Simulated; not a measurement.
input.yaml

```yaml
crystal:
  lattice:
    - [-3.5362904741, 3.5388460086, 1.9079518365]
    - [3.5388460086, -3.5362904741, 1.9079518365]
    - [3.542415668, 3.542415668, -1.9032713703]
  atoms:
    - { symbol: Sr, position: [0.999842225, 0.000157775, 0.0] }
    - { symbol: Sr, position: [0.750157775, 0.249842225, 0.5] }
hamiltonian:
  xc: lda
  pseudopotentials:
    kind: paw
    paw:
      Sr: "pseudopotentials/Sr.paw"
basis:
  ecutwfc: 420
  fft_grid_basis: typed
kpoints:
  mp_grid: { grid: [15, 15, 10], shift: [0, 0, 0] }
magnetization:
  spin_polarized: false
scf:
  occupations: { method: fermi_dirac, width: 0.1 }
output:
  write_density: true
  write_potential: true
  elf: true
  volumetric_format: npy
```

Output

```
Warning: the record states the generating functional pbe (its physics header spells it `PBE`), which answers neither for hamiltonian.xc's functional nor for the lda family's — results may be inconsistent (PPs are generated against a specific XC)
Engine: dft, aarch64-unknown-linux-gnu
Pseudopotentials: kind: paw
Pseudopotential: Sr, paw, valence charge 10, recommended cutoff 420 eV (normal) 
Functional definition: SPW92
  exchange = slater_x
  correlation = pw_c
Crystal: 2 atoms, lattice volume = 95.673 Å³
Basis set: ecut = 420 eV, 1855 PW (Γ)
Bands: 14, of which v1, the nominal top of the filled ones, is band 10 counted from 1 (9 counted from 0)
Symmetry: 4 space group operations
Space group: C2/c (ITA 15), of the structure as read, at distance tolerance 4.6e-5 Å
k-points: 608 of 2250
Non-local potential: Sr, projectors of the file, l = 0: 3, l = 1: 2, l = 2: 2
PAW form: soft (Blöchl's): semilocal exchange-correlation on the pseudo side does not see the compensation charge
PAW frozen core: Sr, regenerated for the run's functional, and the local potential with it (the file was generated under x = pbe(κ = 0.804, μ = 0.2195149727645171), c = pbe(β = 0.06672455060314922))
PAW one-centre angular grid: Sr, 110 points (default); XC on 64 Gauss nodes
Initial density: superposition of atomic densities (neutral atoms: chi_scale 0, normalization atom), corrected by the library's trained network
Initial wavefunctions: pseudopotential atomic-orbital guess
Functional: x = slater, c = lda
SCF iter   1: F=—  HF=-6888.180196 eV  |F-HF|=—  |Δ(HF+E_count)|=         —  Δρ=3.70e-3  dr2=8.03e-3  ethr=1.77e-3  ⟨swp⟩=7.8  Hψ=61814  notcnv=0
SCF iter   2: F=—  HF=-6888.179277 eV  |F-HF|=—  |Δ(HF+E_count)|=   9.19e-4  Δρ=1.92e-3  dr2=3.33e-3  ethr=4.01e-5  ⟨swp⟩=2.4  Hψ=17834  notcnv=0
SCF iter   3: F=—  HF=-6888.178949 eV  |F-HF|=—  |Δ(HF+E_count)|=   3.28e-4  Δρ=3.67e-4  dr2=2.24e-4  ethr=1.66e-5  ⟨swp⟩=1.7  Hψ=11564  notcnv=0
SCF iter   4: F=—  HF=-6888.178926 eV  |F-HF|=—  |Δ(HF+E_count)|=   2.32e-5  Δρ=9.70e-5  dr2=6.72e-6  ethr=1.12e-6  ⟨swp⟩=1.1  Hψ=8653  notcnv=0
SCF iter   5: F=—  HF=-6888.178924 eV  |F-HF|=—  |Δ(HF+E_count)|=   1.23e-6  Δρ=3.46e-5  dr2=8.93e-7  ethr=3.36e-8  ⟨swp⟩=2.9  Hψ=14717  notcnv=0
SCF iter   6: F=-6888.178924 eV  HF=-6888.178924 eV  |F-HF|=7.06e-9  |Δ(HF+E_count)|=   2.99e-7  Δρ=5.43e-6  dr2=1.98e-8  ethr=5.00e-10  ⟨swp⟩=2.7  Hψ=38901  notcnv=0
SCF 1 converged in 6 iterations: F = -6888.178924 eV  dr2 = 1.98e-8
SCF converged after 6 iterations
Free energy (F): -6888.178924 eV
Harris-Foulkes:  -6888.178924 eV  (|F-HF|=7.06e-9)
Internal energy: -6888.090233 eV  (E = F + TS)
E sigma→0 (E₀):  -6888.134579 eV
Entropy (-TS):   -0.088691 eV (-44.345 meV/atom)
Fermi energy:    5.705413 eV
--- Per-component energies (eV) ---
  E_band       = -255.169698
  E_kinetic    = 486.062108
  E_local      = -1492.250405  (includes V_loc(G=0)·N_el)
  E_nonlocal   = 413.623869
  E_hartree    = 371.572097
  E_xc         = -339.601134
  E_vxc        = -318.982485  (∫ρ·V_xc dr)
  E_paw        = -5194.317692  (= ΣΔE_a)
  E_vpaw       = -86.764415  (= ΣTr[D̂ρ^β])
  E_aug_tail   = -0.000003  (compensation charges beyond the density's cutoff)
  E_ewald      = -1133.767344
  E_core_change = 0.588271  (= ΣΔE_core)
  E_smearing   = -0.088691  (= −TS)
  E_closure    = -0.000000  (closes the sum)
  Σ components = -6888.178924   (vs F -6888.178924, Δ=0.00e0)
--- Band table (eV; the first three rows and the last of 608) ---
  k-point 0: bands = ["-30.6183", "-30.5479", "-12.8118", "-12.8102", "-12.4631", "-12.4581", "-12.4322", "-12.4321", "2.0475", "5.1560", "6.3186", "6.7097", "7.3847", "8.8341"]
  k-point 1: bands = ["-30.6166", "-30.5496", "-12.8042", "-12.8024", "-12.4761", "-12.4571", "-12.4433", "-12.4287", "2.1296", "5.1840", "6.2450", "6.7363", "7.3307", "8.7709"]
  k-point 2: bands = ["-30.6115", "-30.5545", "-12.7819", "-12.7798", "-12.5064", "-12.4753", "-12.4541", "-12.4258", "2.3709", "5.1806", "6.1327", "6.8185", "7.2020", "8.5138"]
  k-point 607: bands = ["-30.5826", "-30.5826", "-12.8773", "-12.8773", "-12.4630", "-12.4630", "-12.3898", "-12.3898", "4.4945", "4.4945", "5.8955", "5.8955", "7.3736", "7.3736"]
```

Run time: the run behind this (2 atoms in its input) took 23 s on 2 threads of Arm Neoverse V1. The host was shared, so the time is rough. The program was a development build.
